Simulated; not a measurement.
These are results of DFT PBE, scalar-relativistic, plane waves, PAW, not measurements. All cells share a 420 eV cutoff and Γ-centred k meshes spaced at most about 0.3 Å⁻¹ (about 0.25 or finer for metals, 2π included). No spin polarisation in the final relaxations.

Temperature and zero-point effects are left out. All come from trial cells, and lower structures may exist.

Question: Order these relaxed structures of Al4Co3Ru by energy, lowest first, with the energy over the lowest of them.
A.

```cif
data_structure
_symmetry_space_group_name_H-M 'P4/mmm'
_symmetry_Int_Tables_number 123
_cell_length_a 5.7747
_cell_length_b 5.7747
_cell_length_c 2.9181
_cell_angle_alpha 90.000
_cell_angle_beta 90.000
_cell_angle_gamma 90.000
_cell_volume 97.31
loop_
_atom_site_label
_atom_site_type_symbol
_atom_site_symmetry_multiplicity
_atom_site_Wyckoff_symbol
_atom_site_fract_x
_atom_site_fract_y
_atom_site_fract_z
_atom_site_occupancy
Al1 Al 4 j 0.74705 0.74705 0.00000 1
Co1 Co 2 e 0.00000 0.50000 0.50000 1
Co2 Co 1 d 0.50000 0.50000 0.50000 1
Ru1 Ru 1 b 0.00000 0.00000 0.50000 1
```

B.

```cif
data_structure
_symmetry_space_group_name_H-M 'Im-3m'
_symmetry_Int_Tables_number 229
_cell_length_a 5.7943
_cell_length_b 5.7943
_cell_length_c 5.7943
_cell_angle_alpha 90.000
_cell_angle_beta 90.000
_cell_angle_gamma 90.000
_cell_volume 194.53
loop_
_atom_site_label
_atom_site_type_symbol
_atom_site_symmetry_multiplicity
_atom_site_Wyckoff_symbol
_atom_site_fract_x
_atom_site_fract_y
_atom_site_fract_z
_atom_site_occupancy
Al1 Al 8 c 0.25000 0.25000 0.25000 1
Co1 Co 6 b 0.00000 0.50000 0.00000 1
Ru1 Ru 2 a 0.00000 0.00000 0.00000 1
```

Answer: B (0 meV/atom), A (13 meV/atom). Forms: B Im-3m; A P4/mmm. Counting all near atoms (those within 1.25 times the shortest distance at each site; a plus sign parts nearer from farther groups): B has Al 8+6, Co 8+6, Ru 8+6; A has Al 8+6, Co 8+6, Ru 8+6.

For metals, differences of a few meV/atom aren't resolved. Trial moments died out on the coarse mesh in Im-3m and P4/mmm; another magnetic start might hold. Cells relaxed within their symmetry can be saddle points. Some candidate types were left out of the draw beforehand, so a known form may be missing.

Wall-clock times with 8 atoms in the input, where recorded: PBE single point (2 runs), 3.9 to 24 s each; PBE cell relaxation (2 runs), 16 to 36 s each. They ran on one thread of AMD EPYC 9R45 (Zen 5). Launch command: `dft run input.yaml --threads 1 --pin off --max-ram 2560MiB --backend cpu --events-out ev --progress --plain --runs-dir out`. Each time covers all that its run computed. The hosts were shared with other jobs. The program was a development build.
